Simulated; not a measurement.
# AlCl2 (P1): convergence with k mesh

Aim: find how far k mesh must go before the results for AlCl2 settle, at PBE. This setting moves, with any that are tied to it; all else stays.

All numbers are computed with an electronic-structure code; they aren't measurements. Logs are shortened: lines on timing, memory, paths and dates and some standing lists are left out, and cuts for length are marked.

## Step 1: The cell of the first run

The typed cell holds 3 atoms: a = 4.627 Å, b = 4.627 Å, c = 3.772 Å, α = 90.00°, β = 90.00°, γ = 90.00°.

The cell was built by a generator and needn't be a form met in nature.

The cell isn't the ideal one: atoms moved at random, drawn with an rms of 0.05 Å.

## Step 2: With k mesh 2 × 2 × 2

Contents of input.yaml:

```yaml
crystal:
  lattice:
    - [4.6265386, 0.0, 0.0]
    - [0.0, 4.6265386, 0.0]
    - [0.0, 0.0, 3.77210677]
  atoms:
    - { symbol: Al, position: [0.003473, 0.005478, 0.524169] }
    - { symbol: Cl, position: [0.506212, -0.002036, 0.363323] }
    - { symbol: Cl, position: [-0.0018, 0.494181, 0.370936] }
hamiltonian:
  xc: pbe
  pseudopotentials: { kind: paw }
kpoints:
  mp_grid: { grid: [2, 2, 2] }
scf:
  occupations: { method: gaussian, width: 0.1 }
output:
  forces: true
  stress: true
  eigenvalues: true
```

Potentials or basis: built-in PAW.

Command:

```bash
dft run input.yaml --threads 2 --pin off --max-ram 5632MiB --backend cpu --events-out ev --progress --plain --runs-dir out
```

The program printed:

```text
Warning: RAYON_NUM_THREADS=2 ignored (pool sized by the plan → 2); use --threads N
Engine: dft, aarch64-unknown-linux-gnu
Pseudopotentials: kind: paw
Pseudopotential: Al, paw, valence charge 3, recommended cutoff 420 eV (normal), Al.paw
Pseudopotential: Cl, paw, valence charge 7, recommended cutoff 420 eV (normal), Cl.paw
Functional definition: PBE
  parameter kappa = 0.804
  parameter beta = 0.06672455060314922
  exchange = pbe_x(kappa = kappa, mu = beta*pi^2/3)
  correlation = pbe_c(beta = beta)
Crystal: 3 atoms, lattice volume = 80.741 Å³
Basis set: ecut = 420 eV, 1597 PW (Γ), exchange–correlation on 64×64×54 points (8 copies of the dense FFT grid, shifted against one another)
Bands: 13, of which v1, the nominal top of the filled ones, is band 9 counted from 1 (8 counted from 0)
Symmetry: 1 space group operations
Space group: P1 (ITA 1), of the structure as read, at distance tolerance 4.3e-5 Å
k-points: 8
Non-local potential: Al, projectors of the file, l = 0: 2, l = 1: 2, l = 2: 1
Non-local potential: Cl, projectors of the file, l = 0: 2, l = 1: 2, l = 2: 2
PAW form: soft (Blöchl's): semilocal exchange-correlation on the pseudo side does not see the compensation charge
PAW one-centre angular grid: Al, 110 points (default); XC on 64 Gauss nodes
PAW one-centre angular grid: Cl, 110 points (default); XC on 64 Gauss nodes
Initial density: superposition of atomic densities (neutral atoms: chi_scale 0, normalization atom), corrected by the library's trained network
Initial wavefunctions: pseudopotential atomic-orbital guess
Functional: x = pbe(κ = 0.804, μ = 0.2195149727645171), c = pbe(β = 0.06672455060314922)
SCF iter   1: F=—  HF=-2698.871091 eV  |F-HF|=—  |Δ(HF+E_count)|=         —  Δρ=5.24e-3  dr2=4.08e-2  ethr=1.77e-3  ⟨swp⟩=7.5  Hψ=725  notcnv=0
preconditioner: auto → LDOS  [metal: Δε(μ)=0.015 eV  Ē_g=11.456 eV  σ=0.100 eV  W_gap=0.09  n_scr=10 (ndim 8)  ℏωp=17.0 eV  f_vac=0.080  D(μ)=2.93/eV (n_scr^D=26)  β→1.0]
SCF iter   2: F=—  HF=-2698.862623 eV  |F-HF|=—  |Δ(HF+E_count)|=   8.47e-3  Δρ=2.90e-3  dr2=1.22e-2  ethr=2.40e-4  ⟨swp⟩=2.4  Hψ=247  notcnv=0  defer=1
SCF iter   3: F=—  HF=-2698.861281 eV  |F-HF|=—  |Δ(HF+E_count)|=   1.34e-3  Δρ=1.73e-3  dr2=4.97e-3  ethr=7.20e-5  ⟨swp⟩=2.6  Hψ=158  notcnv=0  defer=1
SCF iter   4: F=—  HF=-2698.860657 eV  |F-HF|=—  |Δ(HF+E_count)|=   6.24e-4  Δρ=1.26e-3  dr2=2.35e-3  ethr=2.92e-5  ⟨swp⟩=2.1  Hψ=151  notcnv=0  defer=1
SCF iter   5: F=—  HF=-2698.859921 eV  |F-HF|=—  |Δ(HF+E_count)|=   7.36e-4  Δρ=4.45e-4  dr2=2.79e-4  ethr=1.38e-5  ⟨swp⟩=2.2  Hψ=155  notcnv=0  defer=1
SCF iter   6: F=—  HF=-2698.859863 eV  |F-HF|=—  |Δ(HF+E_count)|=   5.88e-5  Δρ=1.25e-4  dr2=1.23e-5  ethr=1.64e-6  ⟨swp⟩=2.1  Hψ=160  notcnv=0  defer=1
SCF iter   7: F=—  HF=-2698.859959 eV  |F-HF|=—  |Δ(HF+E_count)|=   9.60e-5  Δρ=2.79e-5  dr2=9.31e-7  ethr=7.25e-8  ⟨swp⟩=2.0  Hψ=159  notcnv=0  defer=1
SCF iter   8: F=—  HF=-2698.859959 eV  |F-HF|=—  |Δ(HF+E_count)|=   5.69e-9  Δρ=1.18e-5  dr2=1.89e-7  ethr=5.47e-9  ⟨swp⟩=2.0  Hψ=155  notcnv=0  defer=1
SCF iter   9: F=-2698.859959 eV  HF=-2698.859959 eV  |F-HF|=1.81e-8  |Δ(HF+E_count)|=   2.22e-8  Δρ=4.68e-6  dr2=3.28e-8  ethr=5.88e-10  ⟨swp⟩=5.9  Hψ=479  notcnv=0
SCF 1 converged in 9 iterations: F = -2698.859959 eV  dr2 = 3.28e-8
SCF converged after 9 iterations
Free energy (F): -2698.859959 eV
Harris-Foulkes:  -2698.859959 eV  (|F-HF|=1.81e-8)
Internal energy: -2698.844171 eV  (E = F + TS)
E sigma→0 (E₀):  -2698.852065 eV
Entropy (-TS):   -0.015787 eV (-5.262 meV/atom)
Fermi energy:    3.519331 eV
--- Per-component energies (eV) ---
  E_band       = -63.703636
  E_kinetic    = 343.230769
  E_local      = -601.679245  (includes V_loc(G=0)·N_el)
  E_nonlocal   = 67.458134
  E_hartree    = 197.627025
  E_xc         = -252.609818
  E_vxc        = -271.155598  (∫ρ·V_xc dr)
  E_paw        = -1785.322427  (= ΣΔE_a)
  E_vpaw       = 3.187495  (= ΣTr[D̂ρ^β])
  E_aug_tail   = 0.000180  (compensation charges beyond the density's cutoff)
  E_ewald      = -667.548789
  E_smearing   = -0.015787  (= −TS)
  E_closure    = -0.000000  (closes the sum)
  Σ components = -2698.859959   (vs F -2698.859959, Δ=0.00e0)
--- Forces (eV/Å), atoms counted from 1 ---
  atom   1  Al     0.04304637    -0.10748543    -0.37113915
  atom   2  Cl    -0.14713827    -0.07707495     0.19864155
  atom   3  Cl     0.10409358     0.18455463     0.17251536
  max |Σ_I F_I| component: 1.78e-5 eV/Å
--- Stress (GPa, compression-positive) ---
        0.348751       0.022007       0.065423
        0.022007       1.009372      -0.111031
        0.065423      -0.111031       1.394375
  P = ⅓ Tr σ = 0.9175 GPa (9.175 kbar)
--- Band table (eV; the first three rows and the last of 8) ---
  k-point 0: bands = ["-13.3882", "-12.2252", "-3.0218", "-2.9914", "-0.7642", "0.3859", "0.3974", "0.4365", "0.9465", "6.1899", "9.0923", "9.2797", "10.0868"]
  k-point 1: bands = ["-13.2181", "-12.1123", "-2.7966", "-2.7592", "-2.4478", "-0.5260", "0.5118", "0.5216", "2.5125", "5.0726", "7.4490", "7.5006", "9.6644"]
  k-point 2: bands = ["-12.8604", "-12.7691", "-3.6375", "-2.6294", "-0.5320", "-0.3737", "-0.1129", "-0.0341", "3.5169", "7.5225", "7.6909", "9.1273", "9.8607"]
  k-point 7: bands = ["-12.6222", "-12.6005", "-4.8842", "-1.6090", "-1.2467", "-1.2437", "-0.4181", "1.3549", "2.1738", "7.8667", "7.9054", "8.2253", "8.6106"]
```

Wall time 0.54 s (2 threads of Arm Neoverse V2, shared host); peak memory 0.27 GiB.

What came out:

- Free energy: -2698.8600 eV
- Pressure: 0.9 GPa
- Largest force: 0.389 eV/Å
- Band gap on the k mesh: none (metal or under the smearing width)

## Step 3: With k mesh 2 × 2 × 3

Changes to input.yaml since step 2:

```diff
@@ -13,3 +13,3 @@
 kpoints:
-  mp_grid: { grid: [2, 2, 2] }
+  mp_grid: { grid: [2, 2, 3] }
 scf:
```

Potentials or basis: built-in PAW.

Command:

```bash
dft run input.yaml --threads 2 --pin off --max-ram 5632MiB --backend cpu --events-out ev --progress --plain --runs-dir out
```

Wall time 0.61 s (2 threads of Arm Neoverse V2, shared host); peak memory 0.28 GiB.

Results:

```yaml
Free_energy: -2698.9600 eV
Pressure: -0.2 GPa
Largest_force: 0.251 eV/Å
Band_gap_on_the_k_mesh: none (metal or under the smearing width)
```

## Step 4: With k mesh 3 × 3 × 4

Changes to input.yaml since step 3:

```diff
@@ -13,3 +13,3 @@
 kpoints:
-  mp_grid: { grid: [2, 2, 3] }
+  mp_grid: { grid: [3, 3, 4] }
 scf:
```

Command:

```bash
dft run input.yaml --threads 2 --pin off --max-ram 5632MiB --backend cpu --events-out ev --progress --plain --runs-dir out
```

It took 1.2 s on 2 threads of Arm Neoverse V2, shared host; peak memory 0.3 GiB.

What came out:

- Free energy: -2698.6262 eV
- Pressure: 0.4 GPa
- Largest force: 0.173 eV/Å
- Band gap on the k mesh: none (metal or under the smearing width)

## Step 5: With k mesh 4 × 4 × 4

Changes to input.yaml since step 4:

```diff
@@ -13,3 +13,3 @@
 kpoints:
-  mp_grid: { grid: [3, 3, 4] }
+  mp_grid: { grid: [4, 4, 4] }
 scf:
```

Command:

```bash
dft run input.yaml --threads 2 --pin off --max-ram 5632MiB --backend cpu --events-out ev --progress --plain --runs-dir out
```

Wall time 1.8 s (2 threads of Arm Neoverse V2, shared host); peak memory 0.33 GiB.

Results:

| Property | Result |
| --- | --- |
| Free energy | -2698.6767 eV |
| Pressure | 0.5 GPa |
| Largest force | 0.219 eV/Å |
| Band gap on the k mesh | none (metal or under the smearing width) |

## Step 6: With k mesh 4 × 4 × 5

Changes to input.yaml since step 5:

```diff
@@ -13,3 +13,3 @@
 kpoints:
-  mp_grid: { grid: [4, 4, 4] }
+  mp_grid: { grid: [4, 4, 5] }
 scf:
```

Potentials or basis: built-in PAW.

Command:

```bash
dft run input.yaml --threads 2 --pin off --max-ram 5632MiB --backend cpu --events-out ev --progress --plain --runs-dir out
```

Run time: 2.2 s. Hardware: 2 threads of Arm Neoverse V2, shared host; peak memory 0.34 GiB.

The run converged. Its results:

```yaml
Free_energy: -2698.6801 eV
Pressure: 0.2 GPa
Largest_force: 0.186 eV/Å
Band_gap_on_the_k_mesh: none (metal or under the smearing width)
```

## Step 7: With k mesh 5 × 5 × 6

Changes to input.yaml since step 6:

```diff
@@ -13,3 +13,3 @@
 kpoints:
-  mp_grid: { grid: [4, 4, 5] }
+  mp_grid: { grid: [5, 5, 6] }
 scf:
```

Command:

```bash
dft run input.yaml --threads 2 --pin off --max-ram 5632MiB --backend cpu --events-out ev --progress --plain --runs-dir out
```

It took 4 s on 2 threads of Arm Neoverse V2, shared host; peak memory 0.37 GiB.

It converged, with:

```yaml
Free_energy: -2698.6727 eV
Pressure: 0.3 GPa
Largest_force: 0.204 eV/Å
Band_gap_on_the_k_mesh: none (metal or under the smearing width)
```

## Step 8: With k mesh 7 × 7 × 8

Changes to input.yaml since step 7:

```diff
@@ -13,3 +13,3 @@
 kpoints:
-  mp_grid: { grid: [5, 5, 6] }
+  mp_grid: { grid: [7, 7, 8] }
 scf:
```

Command:

```bash
dft run input.yaml --threads 2 --pin off --max-ram 5632MiB --backend cpu --events-out ev --progress --plain --runs-dir out
```

It took 9.8 s on 2 threads of Arm Neoverse V2, shared host; peak memory 0.5 GiB.

The run converged. Its results:

- Free energy: -2698.6788 eV
- Pressure: 0.4 GPa
- Largest force: 0.220 eV/Å
- Band gap on the k mesh: none (metal or under the smearing width)

## Step 9: With k mesh 8 × 8 × 10

Changes to input.yaml since step 8:

```diff
@@ -13,3 +13,3 @@
 kpoints:
-  mp_grid: { grid: [7, 7, 8] }
+  mp_grid: { grid: [8, 8, 10] }
 scf:
```

Potentials or basis: built-in PAW.

Command:

```bash
dft run input.yaml --threads 2 --pin off --max-ram 5632MiB --backend cpu --events-out ev --progress --plain --runs-dir out
```

Run time: 18 s. Hardware: 2 threads of Arm Neoverse V2, shared host; peak memory 0.63 GiB.

It converged, with:

```yaml
Free_energy: -2698.6778 eV
Pressure: 0.3 GPa
Largest_force: 0.202 eV/Å
Band_gap_on_the_k_mesh: none (metal or under the smearing width)
```

## Step 10: With k mesh 10 × 10 × 12

Changes to input.yaml since step 9:

```diff
@@ -13,3 +13,3 @@
 kpoints:
-  mp_grid: { grid: [8, 8, 10] }
+  mp_grid: { grid: [10, 10, 12] }
 scf:
```

Command:

```bash
dft run input.yaml --threads 2 --pin off --max-ram 5632MiB --backend cpu --events-out ev --progress --plain --runs-dir out
```

Wall time 29 s (2 threads of Arm Neoverse V2, shared host); peak memory 0.92 GiB.

The run converged. Its results:

```yaml
Free_energy: -2698.6751 eV
Pressure: 0.3 GPa
Largest_force: 0.205 eV/Å
Band_gap_on_the_k_mesh: none (metal or under the smearing width)
```

## Step 11: Result

| k mesh | energy less the tightest run, at zero smearing (meV/atom) | pressure (GPa) | largest force (eV/Å) | SCF cycles | CPU time (s) | peak memory (GiB) |
| --- | --- | --- | --- | --- | --- | --- |
| 2 × 2 × 2 | -60.36 | 0.92 | 0.389 | 9 | 0.95 | 0.27 |
| 2 × 2 × 3 | -94.66 | -0.24 | 0.251 | 8 | 1.1 | 0.28 |
| 3 × 3 × 4 | 17.85 | 0.42 | 0.173 | 8 | 2.3 | 0.3 |
| 4 × 4 × 4 | -0.43 | 0.51 | 0.219 | 7 | 3.5 | 0.33 |
| 4 × 4 × 5 | -2.26 | 0.19 | 0.186 | 7 | 4.3 | 0.34 |
| 5 × 5 × 6 | 0.89 | 0.28 | 0.204 | 7 | 7.8 | 0.37 |
| 7 × 7 × 8 | -1.50 | 0.39 | 0.220 | 7 | 19 | 0.5 |
| 8 × 8 × 10 | -1.17 | 0.33 | 0.202 | 8 | 35 | 0.63 |
| 10 × 10 × 12 | 0.00 | 0.34 | 0.205 | 7 | 58 | 0.92 |

Against the tightest run, the pressure stays within 0.1 GPa from 5 × 5 × 6 on; the largest force stays within 0.005 eV/Å from 8 × 8 × 10 on. Not settled before the last step: the energy (to 1 meV/atom). Meshes of other sizes hit other points, so gaps and Fermi surfaces needn't settle smoothly. The tightest run that finished is the yardstick and may itself not be fully converged.

Caveats: an odd number of electrons without spin polarisation forces a metal; a magnetic or distorted state may lie lower.
